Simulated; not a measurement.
Input

```yaml
crystal:
  lattice:
    - [2.7114049252, 0.0, 0.0]
    - [0.0, 2.7114049252, 0.0]
    - [0.0, 0.0, 2.7114049252]
  atoms:
    - { symbol: Ni, position: [0.0, 0.0, 0.0], spin: -0.545 }
    - { symbol: Ni, position: [0.5, 0.5, 0.5], spin: -0.545 }
hamiltonian:
  xc: pbesol
  pseudopotentials:
    kind: paw
    paw:
      Ni: "pseudopotentials/Ni.paw"
basis:
  ecutwfc: 420
  fft_grid_basis: typed
kpoints:
  mp_grid: { grid: [13, 13, 13], shift: [0, 0, 0] }
magnetization:
  spin_polarized: true
scf:
  occupations: { method: fermi_dirac, width: 0.05 }
  lower_state_search: "off"
output:
  stress: true
```

Output

```
Warning: the record states the generating functional pbe (its physics header spells it `PBE`), which answers neither for hamiltonian.xc's functional nor for the pbesol family's — results may be inconsistent (PPs are generated against a specific XC)
Engine: dft, aarch64-unknown-linux-gnu
Pseudopotentials: kind: paw
Pseudopotential: Ni, paw, valence charge 18, recommended cutoff 420 eV (normal) 
Functional definition: PBEsol
  exchange = pbesol_x
  correlation = pbesol_c
Crystal: 2 atoms, lattice volume = 19.933 Å³
Basis set: ecut = 420 eV, 389 PW (Γ)
Bands: 23, of which v1, the nominal top of the filled ones, is band 18 counted from 1 (17 counted from 0)
Symmetry: 96 space group operations
Space group: Im-3m (ITA 229), of the structure as read, at distance tolerance 2.7e-5 Å
Magnetic group: BNS 229.140 (UNI 1642), of the structure as read, at distance tolerance 2.7e-5 Å
k-points: 84 of 2197
Non-local potential: Ni, projectors of the file, l = 0: 3, l = 1: 2, l = 2: 3, l = 3: 1
PAW form: soft (Blöchl's): semilocal exchange-correlation on the pseudo side does not see the compensation charge
PAW frozen core: Ni, regenerated for the run's functional, and the local potential with it (the file was generated under x = pbe(κ = 0.804, μ = 0.2195149727645171), c = pbe(β = 0.06672455060314922))
PAW one-centre angular grid: Ni, 590 points (default); XC on 64 Gauss nodes
Initial density: superposition of atomic densities (chi_scale 0.1, normalization cell)
Starting moments: Σ|m| = 1.09 μB on 2 of 2 sites
Initial wavefunctions: pseudopotential atomic-orbital guess
Functional: x = pbesol(κ = 0.804, μ = 0.12345679012345678), c = pbesol(β = 0.046)
iter 1 solved again at ethr=4.61e-5 eV; its pass at ethr=3.10e-3 eV (dr2=1.66e-2 eV) is discarded
SCF iter   1: F=—  HF=-11609.684370 eV  |F-HF|=—  |Δ(HF+E_count)|=         —  Δρ=1.66e-2 (↑1.66e-2 ↓9.55e-3)  dr2=1.67e-2  dr2_m=8.13e-3  M=-0.897 μB ∫|m|=0.920 μB  β_m=0.30  ethr=4.61e-5  ⟨swp⟩=1.3  Hψ=19857  notcnv=0
SCF iter   2: F=—  HF=-11609.686130 eV  |F-HF|=—  |Δ(HF+E_count)|=   1.76e-3  Δρ=1.25e-2 (↑1.25e-2 ↓8.06e-3)  dr2=1.08e-2  dr2_m=4.65e-3  M=-0.896 μB ∫|m|=0.928 μB  β_m=0.30  ethr=4.61e-5  ⟨swp⟩=2.0  Hψ=6213  notcnv=0
SCF iter   3: F=—  HF=-11609.693971 eV  |F-HF|=—  |Δ(HF+E_count)|=   7.84e-3  Δρ=8.95e-3 (↑8.95e-3 ↓5.83e-3)  dr2=5.25e-3  dr2_m=2.73e-3  M=-0.893 μB ∫|m|=0.935 μB  β_m=0.30  ethr=3.00e-5  ⟨swp⟩=2.9  Hψ=5974  notcnv=0
SCF iter   4: F=—  HF=-11609.705188 eV  |F-HF|=—  |Δ(HF+E_count)|=   1.12e-2  Δρ=3.95e-3 (↑2.79e-3 ↓3.95e-3)  dr2=9.14e-4  dr2_m=1.80e-3  M=-0.896 μB ∫|m|=0.945 μB  β_m=0.30  ethr=1.46e-5  ⟨swp⟩=2.1  Hψ=7753  notcnv=0
SCF iter   5: F=—  HF=-11609.706751 eV  |F-HF|=—  |Δ(HF+E_count)|=   1.56e-3  Δρ=3.30e-3 (↑2.29e-3 ↓3.30e-3)  dr2=6.53e-4  dr2_m=1.21e-3  M=-0.896 μB ∫|m|=0.950 μB  β_m=1.00  ethr=2.54e-6  ⟨swp⟩=1.0  Hψ=4010  notcnv=0
SCF iter   6: F=—  HF=-11609.707898 eV  |F-HF|=—  |Δ(HF+E_count)|=   1.15e-3  Δρ=1.37e-3 (↑1.37e-3 ↓4.07e-4)  dr2=1.08e-4  dr2_m=1.32e-4  M=-0.891 μB ∫|m|=0.961 μB  β_m=1.00  ethr=1.81e-6  ⟨swp⟩=2.5  Hψ=6926  notcnv=0
...
SCF iter  17: F=—  HF=-11609.709232 eV  |F-HF|=—  |Δ(HF+E_count)|=   2.76e-5  Δρ=3.42e-4 (↑3.36e-4 ↓3.42e-4)  dr2=2.84e-8  dr2_m=2.09e-5  M=-0.939 μB ∫|m|=1.018 μB  β_m=0.30  ethr=3.56e-11  ⟨swp⟩=2.5  Hψ=15637  notcnv=0
Mixer restart at iter 17: flushing history
spin-set hold released at iteration 17 (site moments' squared step at or under half its running peak, from the soft ceiling on): the magnetisation degrees of freedom join the quasi-Newton model from the next iteration; the mixer history was flushed
SCF iter  18: F=—  HF=-11609.709282 eV  |F-HF|=—  |Δ(HF+E_count)|=   5.00e-5  Δρ=5.26e-4 (↑5.26e-4 ↓5.24e-4)  dr2=3.12e-8  dr2_m=5.03e-5  M=-0.942 μB ∫|m|=1.021 μB  β_m=0.65  ethr=3.56e-11  ⟨swp⟩=4.6  Hψ=14659  notcnv=0
SCF iter  19: F=—  HF=-11609.709337 eV  |F-HF|=—  |Δ(HF+E_count)|=   5.43e-5  Δρ=7.67e-4 (↑7.67e-4 ↓7.66e-4)  dr2=3.17e-8  dr2_m=1.07e-4  M=-0.947 μB ∫|m|=1.027 μB  β_m=0.08  ethr=3.56e-11  ⟨swp⟩=4.8  Hψ=15466  notcnv=0
SCF iter  20: F=—  HF=-11609.709292 eV  |F-HF|=—  |Δ(HF+E_count)|=   4.46e-5  Δρ=2.79e-4 (↑2.79e-4 ↓2.09e-4)  dr2=6.07e-7  dr2_m=1.08e-5  M=-0.949 μB ∫|m|=1.029 μB  β_m=0.07  ethr=3.56e-11  ⟨swp⟩=5.1  Hψ=14893  notcnv=0
SCF iter  21: F=—  HF=-11609.709337 eV  |F-HF|=—  |Δ(HF+E_count)|=   4.52e-5  Δρ=2.12e-4 (↑2.12e-4 ↓6.75e-5)  dr2=2.50e-6  dr2_m=3.44e-6  M=-0.958 μB ∫|m|=1.039 μB  β_m=0.14  ethr=3.56e-11  ⟨swp⟩=3.3  Hψ=9411  notcnv=0
SCF iter  22: F=—  HF=-11609.709429 eV  |F-HF|=—  |Δ(HF+E_count)|=   9.23e-5  Δρ=2.19e-4 (↑2.19e-4 ↓1.32e-4)  dr2=1.19e-6  dr2_m=5.46e-6  M=-0.978 μB ∫|m|=1.062 μB  β_m=0.24  ethr=3.56e-11  ⟨swp⟩=4.0  Hψ=11348  notcnv=0
SCF iter  23: F=—  HF=-11609.709446 eV  |F-HF|=—  |Δ(HF+E_count)|=   1.63e-5  Δρ=1.37e-4 (↑1.37e-4 ↓1.02e-4)  dr2=1.52e-7  dr2_m=2.58e-6  M=-0.994 μB ∫|m|=1.080 μB  β_m=0.25  ethr=3.56e-11  ⟨swp⟩=3.8  Hψ=10947  notcnv=0
iter 24 did not close the SCF: its close was put off for a magnetic moment that had not settled (scf_convergence_deferred on its scf_iter line)
SCF iter  24: F=-11609.709447 eV  HF=-11609.709447 eV  |F-HF|=2.69e-8  |Δ(HF+E_count)|=   1.26e-6  Δρ=1.48e-5 (↑1.48e-5 ↓1.40e-5)  dr2=4.97e-10  dr2_m=3.69e-8  M=-0.991 μB ∫|m|=1.076 μB  β_m=0.40  ethr=3.56e-11  ⟨swp⟩=4.5  Hψ=14258  notcnv=0
iter 25 did not close the SCF: its close was put off for a magnetic moment that had not settled (scf_convergence_deferred on its scf_iter line)
SCF iter  25: F=-11609.709447 eV  HF=-11609.709447 eV  |F-HF|=5.10e-9  |Δ(HF+E_count)|=   2.48e-8  Δρ=5.15e-6 (↑4.66e-6 ↓5.15e-6)  dr2=2.38e-11  dr2_m=4.37e-9  M=-0.991 μB ∫|m|=1.076 μB  β_m=0.70  ethr=1.38e-12  ⟨swp⟩=1.7  Hψ=12208  notcnv=0
SCF iter  26: F=-11609.709447 eV  HF=-11609.709447 eV  |F-HF|=1.82e-11  |Δ(HF+E_count)|=   6.45e-9  Δρ=4.39e-7 (↑4.17e-7 ↓4.39e-7)  dr2=8.38e-12  dr2_m=2.72e-11  M=-0.991 μB ∫|m|=1.076 μB  ethr=1.00e-12  ⟨swp⟩=1.6  Hψ=11854  notcnv=0
SCF 1 converged in 26 iterations: F = -11609.709447 eV  dr2 = 8.38e-12
SCF converged after 26 iterations
Magnetization: -0.9910 μB (17.5045 up, 18.4955 down)
Absolute magnetization: 1.0773 μB (∫|ρ↑−ρ↓|, with the PAW one-centre terms)
Spin contamination: 0.0064 ħ² per cell (⟨S²⟩ above its minimum at these occupations)
Per-site moments (μB) at R_I (Å): [(-0.5157051116672501, 0.9686100373823964), (-0.5157051116672501, 0.9686100373823964)]
Free energy (F): -11609.709447 eV
Harris-Foulkes:  -11609.709447 eV  (|F-HF|=1.82e-11)
Internal energy: -11609.680876 eV  (E = F + TS)
E sigma→0 (E₀):  -11609.695162 eV
Entropy (-TS):   -0.028571 eV (-14.285 meV/atom)
Fermi energy:    19.912977 eV
--- Per-component energies (eV) ---
  E_band       = -501.983771
  E_kinetic    = 568.879811
  E_local      = -6582.746872  (includes V_loc(G=0)·N_el)
  E_nonlocal   = 1272.946857
  E_hartree    = 2752.447895
  E_xc         = -170.570028
  E_vxc        = -220.805203  (∫ρ·V_xc dr)
  E_paw        = -3189.044424  (= ΣΔE_a)
  E_vpaw       = -1045.154830  (= ΣTr[D̂ρ^β])
  E_aug_tail   = 0.000950  (compensation charges beyond the density's cutoff)
  E_ewald      = -6261.989644
  E_core_change = 0.394578  (= ΣΔE_core)
  E_smearing   = -0.028571  (= −TS)
  E_closure    = -0.000000  (closes the sum)
  Σ components = -11609.709447   (vs F -11609.709447, Δ=0.00e0)
--- Stress (GPa, compression-positive) ---
       12.146639      -0.000000       0.000000
        0.000000      12.146639       0.000000
        0.000000       0.000000      12.146639
  P = ⅓ Tr σ = 12.1466 GPa (121.466 kbar)
```

Timing: the PBEsol equation of state behind this (2 atoms in its input) needed 9.1 s (wall time) on 2 threads of Arm Neoverse V1. The host was shared, so the time is rough. The program was a development build.
